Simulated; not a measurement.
Method: DFT PBE, scalar-relativistic, plane waves, PAW. All cells share a 420 eV cutoff and Γ-centred k meshes spaced about 0.3 Å⁻¹ or finer (0.25 for metals, 2π included). No spin polarisation.

Relaxed forms of BeZn₂O₃:

Cell 1.

```cif
data_structure
_symmetry_space_group_name_H-M 'P6_3mc'
_symmetry_Int_Tables_number 186
_cell_length_a 3.0748
_cell_length_b 3.0748
_cell_length_c 15.3970
_cell_angle_alpha 90.000
_cell_angle_beta 90.000
_cell_angle_gamma 120.000
_cell_volume 126.07
loop_
_atom_site_label
_atom_site_type_symbol
_atom_site_symmetry_multiplicity
_atom_site_Wyckoff_symbol
_atom_site_fract_x
_atom_site_fract_y
_atom_site_fract_z
_atom_site_occupancy
Be1 Be 2 b 0.33333 0.66667 0.00419 1
Zn1 Zn 2 b 0.33333 0.66667 0.66110 1
Zn2 Zn 2 b 0.66667 0.33333 0.84278 1
O1 O 2 b 0.33333 0.66667 0.10760 1
O2 O 2 b 0.33333 0.66667 0.78823 1
O3 O 2 b 0.66667 0.33333 0.97110 1
```

Cell 2.

```cif
data_structure
_symmetry_space_group_name_H-M 'Cmc2_1'
_symmetry_Int_Tables_number 36
_cell_length_a 9.2863
_cell_length_b 5.3535
_cell_length_c 4.9238
_cell_angle_alpha 90.000
_cell_angle_beta 90.000
_cell_angle_gamma 90.000
_cell_volume 244.78
loop_
_atom_site_label
_atom_site_type_symbol
_atom_site_symmetry_multiplicity
_atom_site_Wyckoff_symbol
_atom_site_fract_x
_atom_site_fract_y
_atom_site_fract_z
_atom_site_occupancy
Be1 Be 4 a 0.00000 0.15543 0.99832 1
Zn1 Zn 8 b 0.65972 0.17551 0.00017 1
O1 O 8 b 0.64640 0.81276 0.09267 1
O2 O 4 a 0.00000 0.87904 0.15679 1
```

Cell 3.

```cif
data_structure
_symmetry_space_group_name_H-M 'Imm2'
_symmetry_Int_Tables_number 44
_cell_length_a 3.0247
_cell_length_b 9.2096
_cell_length_c 4.4212
_cell_angle_alpha 90.000
_cell_angle_beta 90.000
_cell_angle_gamma 90.000
_cell_volume 123.16
loop_
_atom_site_label
_atom_site_type_symbol
_atom_site_symmetry_multiplicity
_atom_site_Wyckoff_symbol
_atom_site_fract_x
_atom_site_fract_y
_atom_site_fract_z
_atom_site_occupancy
Be1 Be 2 a 0.00000 0.00000 0.00769 1
Zn1 Zn 4 d 0.50000 0.16161 0.50409 1
O1 O 4 d 0.50000 0.35211 0.71512 1
O2 O 2 b 0.50000 0.00000 0.80391 1
```

Problem. Order them by Kohn–Sham gap, widest first, and say which is lowest in energy.

Solution. Gaps on the mesh: 2.07 eV for cell 2, 1.72 eV for cell 3, 1.56 eV for cell 1. Lowest in energy is cell 2; cell 3 lies 40 meV/atom higher and cell 1 lies 118 meV/atom higher. The lowest form also has the widest gap. Counting O atoms around Be and Zn (those within 1.25 times the shortest such distance or 1.15 times the sum of covalent radii; a plus sign parts nearer from farther groups): cell 1 (P6_3mc, 10.5 Å³/atom) has Be 1+3, Zn 4; cell 2 (Cmc2_1, 10.2 Å³/atom) has Be 4, Zn 4; cell 3 (Imm2, 10.3 Å³/atom) has Be 4, Zn 4.

Gaps are read on each cell's k mesh and can be smaller between its points; Kohn–Sham gaps at this level usually fall short of measured ones. With atoms moved at random, cell 2 and cell 3 came back. Cell 1 had no clear such test and can be a saddle point. Some candidate types were left out of the draw beforehand, so a known form may be missing.

Wall times, where recorded: PBE cell relaxation (3 runs, 6 to 12 atoms), 1.9 to 4 min each on one thread; PBE phonon run, 11 min on 3 threads. They ran on Arm Neoverse V2. Launch command of the longest: `dft run input.yaml --threads 3 --pin off --max-ram 7680MiB --backend cpu --events-out ev --progress --plain --runs-dir out`. Each time covers all that its run computed. The hosts were shared with other jobs. The program was a development build.
